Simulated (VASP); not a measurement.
Input of a VASP 6.6.1 run:

The input INCAR:

```
ALGO = Normal
DIPOL = 0.5 0.5 0.500
EDIFF = 1E-6
ENCUT = 520
GGA = PE
IDIPOL = 3
ISIF = 2
ISMEAR = 0
IVDW = 12
LASPH = True
LCHARG = False
LDIPOL = True
LREAL = False
LWAVE = False
NBANDS = 16
NELM = 100
PREC = Accurate
SIGMA = 0.02
```

File KPOINTS:

```
k-points
0
Gamma
  9 9 1
```

The input POSCAR:

```
GaAs
1.0
    4.0899056224      0.0000000000      0.0000000000
   -2.0449528112      3.5419621681      0.0000000000
    0.0000000000      0.0000000000     28.0000000000
Ga As
1 1
Direct
    0.3333333333      0.6666666667      0.5086071429
    0.6666666667      0.3333333333      0.4913928571
```

Potentials or basis: VASP PAW PBE potentials, release 64 (Ga_d, As).

The run is started by

```bash
$ cat potpaw_PBE.64/Ga_d/POTCAR potpaw_PBE.64/As/POTCAR > POTCAR
$ mpirun -np 1 vasp_std > vasp.out
```

Problem. Estimate the largest force.

Solution. 0.168 eV/Å.

Problem. Estimate the dispersion energy per atom.

Solution. -0.128 eV.

Problem. Estimate the band gap on the k mesh.

Solution. 0.63 eV, indirect (least direct gap 1.02 eV).

Forces on the atoms (eV/Å):
```
Ga   0.000  0.000  0.168
As   0.000  0.000 -0.168
```

A hybrid or GW would open this gap; PBE tends to underestimate it.

The PBE+D3(BJ) single point behind this (2 atoms in its input) took 1.8 min of wall time on one MPI rank of Intel Xeon 6975P-C (Granite Rapids). The host was shared with other jobs, which can slow a run.
